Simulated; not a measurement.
A generator proposed this cell of Al₂BAs₃.

```xyz
6
Lattice="-2.8723 2.8723 3.4925 2.8723 -2.8723 3.4925 2.8723 2.8723 -3.4925" Properties=species:S:1:pos:R:3 pbc="T T T"
Al    0.0000    2.8723    1.7463
Al    2.8723    0.0000    1.7463
B     0.0000    0.0000    0.0000
As    0.0000    2.8723    0.0000
As    2.8723    0.0000    0.0000
As    0.0000    0.0000    3.4925
```

Level of theory: DFT PBE, scalar-relativistic, plane waves, PAW. Plane waves to 420 eV, a k mesh through Γ of 4×4×4 on the computed 6-atom cell and Gaussian smearing (0.10 eV); no spin polarisation.

Energies over the elements count from the elements' standard structures at the same level, with no fitted energy shifts.

Question: Estimate its pressure, forces and energy as it stands.

Answer: The pressure is 62.9 GPa (the mean over three directions, positive in compression), the largest force is 0.00 eV/Å (symmetry fixes the atoms), and the energy is +3.86 eV/atom against the elements. The shortest distance is 1.75 Å.

Question: How much does it gain on relaxing, and where does it end?

Answer: Relaxing gains about 3.0 eV/atom (the start's value is from the coarse mesh, so the gain is rough) in 26 ionic steps and ends at +0.88 eV/atom on the finer mesh. The symmetry stays I4/mmm (No. 139). The volume per atom grows by 8.9 %, from 19.2 to 20.9 Å³. The shortest distance goes from 1.75 Å (Al–As) to 2.44 Å (B–As and As–As). The ratio c/a of the conventional cell changes by a factor of 1.78. Conventional cell: a = 4.878 Å, c = 10.543 Å. Al has 2 As at 2.64 Å; around B lie 4 As at 2.44 Å; around As on a site of symmetry mmm lie 2 As at 2.44 Å, 2 B at 2.44 Å and 2 Al at 2.64 Å; 1 more site not described.

The last run used a 12×12×12 mesh for its 6-atom cell and Gaussian smearing of 0.10 eV. The reference form of As is held partly by dispersion forces, which this level lacks. The relaxation can't lower the symmetry of the start. Symmetry constrained the relaxation, so the result can be a saddle point. Another cell of Al2BAs3 relaxed alike, in P4mm, lies 0.69 eV/atom lower, so this cell isn't the stable form at this level.

Wall times with 6 atoms in the input, where recorded: PBE single point, 8.3 s; PBE cell relaxation (4 runs), 36 s to 7.7 min each. They ran on one thread of AMD EPYC (Zen 3). Launch command: `dft run input.yaml --threads 1 --pin off --max-ram 2560MiB --backend cpu --events-out ev --progress --plain --runs-dir out`. This isn't a like-for-like benchmark. The hosts were shared with other jobs. The program was a development build.
